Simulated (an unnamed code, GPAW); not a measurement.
## A script for HgI₂ (PBE in single-zeta orbitals)

These are simulated results from GPAW 26.7.0, not measurements. The cell was built from a prototype and was relaxed with r2SCAN in plane waves (unnamed code). It may be hypothetical. It is a single sheet, repeated along a and b, with vacuum along c. All runs are without spin polarisation.

In-plane lattice: a = 4.197 Å, b = 4.197 Å, γ = 120.0°; thickness between the outer nuclei 3.82 Å. Around Hg lie 6 I at 3.08 Å; around I lie 3 Hg at 3.08 Å.

The basis is minimal: single zeta, one radial function for each shell that the log's basis lists. It describes the filled bands fairly and the empty ones poorly.

run.py reads:

```python
import json
from ase import Atoms
from gpaw import GPAW, PW, FermiDirac

atoms = Atoms(['Hg', 'I', 'I'],
              cell=[[4.19728978, 0.0, 0.0], [-2.09864489, 3.63495958, 0.0], [0.0, 0.0, 30.83363216]],
              scaled_positions=[[0.333333333, 0.666666667, 0.291889063], [0.666666667, 0.333333333, 0.353755971], [0.666666667, 0.333333333, 0.230022155]],
              pbc=True)
calc = GPAW(mode='lcao', basis='sz(dzp)', h=0.2, xc='PBE', kpts={'size': (6, 6, 1), 'gamma': True},
            occupations=FermiDirac(0.02), maxiter=100, legacy_gpaw=True, txt='gpaw.txt')
atoms.calc = calc
res = {'energy': atoms.get_potential_energy(force_consistent=True)}
res['electrons'] = calc.get_number_of_electrons()
res['k'] = calc.get_ibz_k_points().tolist()
res['levels'] = [calc.get_eigenvalues(kpt=i).tolist() for i in range(len(res['k']))]
points = [[0.0, 0.0, 0.0], [0.5, 0.0, 0.0], [0.333333, 0.333333, 0.0], [0.0, 0.5, 0.0]]
bands = calc.fixed_density(kpts=points, symmetry='off', txt='bands.txt')
res['points'] = [bands.get_eigenvalues(kpt=i).tolist() for i in range(len(points))]
json.dump(res, open('results.json', 'w'))
print('free energy (eV):', round(res['energy'], 5))
```

Command: `python run.py`.

The log gpaw.txt, trimmed of paths, versions and times, then the last line on the terminal. An iter line gives the energy in eV and the logarithms of the changes of orbitals (plane waves alone) and density (c: converged):

```
___ ___ ___ _ _ _
 |   |   |_  | | | |

 | | | | | . | | | |

 |__ |  _|___|_____|  26.7.0
 |___|_|

Input parameters:
  basis: sz(dzp)
  h: 0.2
  kpts: {gamma: True,
         size: (6, 6, 1)}
  maxiter: 100
  mode: lcao
  occupations: {fixmagmom: False,
                name: fermi-dirac,
                width: 0.02}
  xc: PBE

System changes: positions, numbers, cell, pbc, initial_charges, initial_magmoms

Initialize ...

species:
  Hg:
    name:    Mercury
    Z:       80.0
    valence: 18
    core:    62
    charge:  0.0  # [|e|]
    compensation charges:
      type: gauss
      rc: 0.41  # [Å]
      lmax: 2
    cutoffs:
      filter: 2.17  # [Å]
      core: 2.06  # [Å]
    projectors
    | kind |    occ | energy [eV] | rcut [Å] |

    |------|--------|-------------|----------|

    |   6s |  2.000 |      -6.783 |    1.307 |

    |   5p |  6.000 |     -66.572 |    1.291 |

    |   6p |  0.000 |      -1.056 |    1.291 |

    |   5d | 10.000 |      -9.891 |    1.302 |

    |    s |        |      20.429 |    1.307 |

    |    d |        |      17.320 |    1.302 |

    LCAO basis set for Hg:
      Name: sz(dzp)
      Number of radial functions: 4
      Number of spherical harmonics: 12
        l=0, rc=7.9688 Bohr: 6s-sz confined orbital
        l=1, rc=3.3594 Bohr: 5p-sz confined orbital
        l=1, rc=12.7031 Bohr: 6p-sz confined orbital
        l=2, rc=5.3594 Bohr: 5d-sz confined orbital
      Number of RI-basis functions 0

  I:
    name:    Iodine
    Z:       53.0
    valence: 7
    core:    46
    charge:  0.0  # [|e|]
    compensation charges:
      type: gauss
      rc: 0.37  # [Å]
      lmax: 2
    cutoffs:
      filter: 2.06  # [Å]
      core: 2.90  # [Å]
    projectors
    | kind |    occ | energy [eV] | rcut [Å] |

    |------|--------|-------------|----------|

    |   5s |  2.000 |     -17.382 |    1.164 |

    |   5p |  5.000 |      -7.088 |    1.164 |

    |    s |        |       9.829 |    1.164 |

    |    p |        |      20.123 |    1.164 |

    |    d |        |       0.000 |    1.164 |

    LCAO basis set for I:
      Name: sz(dzp)
      Number of radial functions: 2
      Number of spherical harmonics: 4
        l=0, rc=5.8750 Bohr: 5s-sz confined orbital
        l=1, rc=7.5156 Bohr: 5p-sz confined orbital
      Number of RI-basis functions 0

Reference energy: -920237.370060  # eV

Spin-paired calculation

Convergence criteria:
 Maximum [total energy] change in last 3 cyles: 0.0005 eV / valence electron
 Maximum integral of absolute [dens]ity change: 0.0001 electrons / valence electron
 Maximum integral of absolute [eigenst]ate change: 4e-08 eV^2 / valence electron
 Maximum number of scf [iter]ations: 100
 (Square brackets indicate name in SCF output, whereas a 'c' in
 the SCF output indicates the quantity has converged.)

Symmetries present (total): 2

  ( 1  0  0)  (-1  0  0)
  ( 0  1  0)  ( 1  1  0)
  ( 0  0  1)  ( 0  0  1)

36 k-points: 6 x 6 x 1 Monkhorst-Pack grid + [1/12,1/12,0.000000]
13 k-points in the irreducible part of the Brillouin zone
       k-points in crystal coordinates                weights
   0:     0.00000000    0.00000000    0.00000000          1/36
   1:     0.00000000    0.16666667    0.00000000          2/36
   2:     0.00000000    0.33333333    0.00000000          2/36
   3:     0.00000000    0.50000000    0.00000000          1/36
   4:     0.16666667    0.00000000    0.00000000          4/36
   5:     0.16666667    0.16666667    0.00000000          4/36
   6:     0.16666667    0.50000000    0.00000000          4/36
   7:     0.33333333   -0.16666667    0.00000000          2/36
   8:     0.33333333    0.00000000    0.00000000          4/36
   9:     0.33333333    0.33333333    0.00000000          2/36
          ...
  12:     0.50000000    0.50000000    0.00000000          2/36

Wave functions: LCAO
  Diagonalizer: Serial LAPACK
  Atomic Correction: dense with blas
  Data-type: complex

Occupation numbers: Fermi-Dirac:
  width: 0.0200  # eV

Eigensolver
   LCAO using direct dense diagonalizer

Densities:
  Coarse grid: 20*20*156 grid
  Fine grid: 40*40*312 grid
  Total Charge: 0.000000

Density mixing:
  Method: separate
  Backend: msr1
  Linear mixing parameter: 0.05
  old densities: 10
  Width of damping distribution: 1.1
  Damping of long wavelength oscillations: 20

Hamiltonian:
  XC and Coulomb potentials evaluated on a 40*40*312 grid
  Using the PBE Exchange-Correlation functional
  Interpolation: tri-quintic (5. degree polynomial)
  Poisson solver: FastPoissonSolver using
    Stencil: 8*3+1=25 point O(h^6) finite-difference Laplacian
    FFT axes: [np.int64(0), np.int64(1), np.int64(2)]
    FST axes: []

XC parameters: PBE with 2 nearest neighbor stencil

Total number of cores used: 1

Number of atoms: 3
Number of atomic orbitals: 20
Number of bands in calculation: 20
Number of valence electrons: 32
Bands to converge: occupied
Positions:
   0 Hg    -0.000000    2.423306    9.000000    ( 0.0000,  0.0000,  0.0000)
   1 I      2.098645    1.211653   10.907581    ( 0.0000,  0.0000,  0.0000)
   2 I      2.098645    1.211653    7.092419    ( 0.0000,  0.0000,  0.0000)

Unit cell:
           periodic     x           y           z      points  spacing
  1. axis:    yes    4.197290    0.000000    0.000000    20     0.1817
  2. axis:    yes   -2.098645    3.634960    0.000000    20     0.1817
  3. axis:    yes    0.000000    0.000000   30.833632   156     0.1977

  Lengths:   4.197290   4.197290  30.833632
  Angles:   90.000000  90.000000 120.000000

Effective grid spacing dv^(1/3) = 0.1961

iter:   1    -2.094712        c
iter:   2    -2.041069        c -1.33
iter:   3    -1.869124        c -1.36
iter:   4    -1.867089        c -2.01
iter:   5    -1.867234c       c -2.54
iter:   6    -1.867217c       c -3.56
iter:   7    -1.867216c       c -3.99
iter:   8    -1.867216c       c -5.09c

Converged after 8 iterations.

Energy contributions relative to reference atoms: (reference = -920237.370060)

Kinetic:        +73.806908
Potential:      -65.184674
External:        +0.000000
XC:             -10.596200
Entropy (-ST):   -0.000000
Local:           +0.106750
SIC:             +0.000000
--------------------------
Free energy:     -1.867216
Extrapolated:    -1.867216

Showing only first 2 kpts
 Kpt  Band  Eigenvalues  Occupancy
  0    14     -3.85598    2.00000
  0    15     -3.85564    2.00000
  0    16     -2.32155    0.00000
  0    17      1.30683    0.00000

  1    14     -4.38798    2.00000
  1    15     -3.92429    2.00000
  1    16     -1.93327    0.00000
  1    17      2.31543    0.00000

Fermi level: -2.93554

Gap: 1.349 eV
Transition (v -> c):
  (s=0, k=0, n=15, [0.00, 0.00, 0.00]) -> (s=0, k=3, n=16, [0.00, 0.50, 0.00])
Direct/indirect transitions are different
Direct gap: 1.534 eV
Transition at: (s=0, k=0, n=15, [0.00, 0.00, 0.00])

free energy (eV): -1.86722
```

The gap in the log is over the mesh alone; results.json adds the listed points. PBE in single-zeta orbitals gives a gap of 1.35 eV. On the same cell, plane-wave PBE (unnamed code, 12×12×1 k points and the special points) gives a gap of 1.00 eV and r2SCAN a gap of 1.24 eV; on shared hosts these took about 62 and 150 core-seconds on the 3-atom cell. Spin-orbit coupling, left out in all these runs, can cut or reorder the gap by tenths of an eV, up to about 1 eV with Pb or Bi.

Spin-orbit coupling is left out; in compounds of Pb, Bi, Tl or Hg it can lower a gap by up to about 1 eV, split its edges or invert the bands.
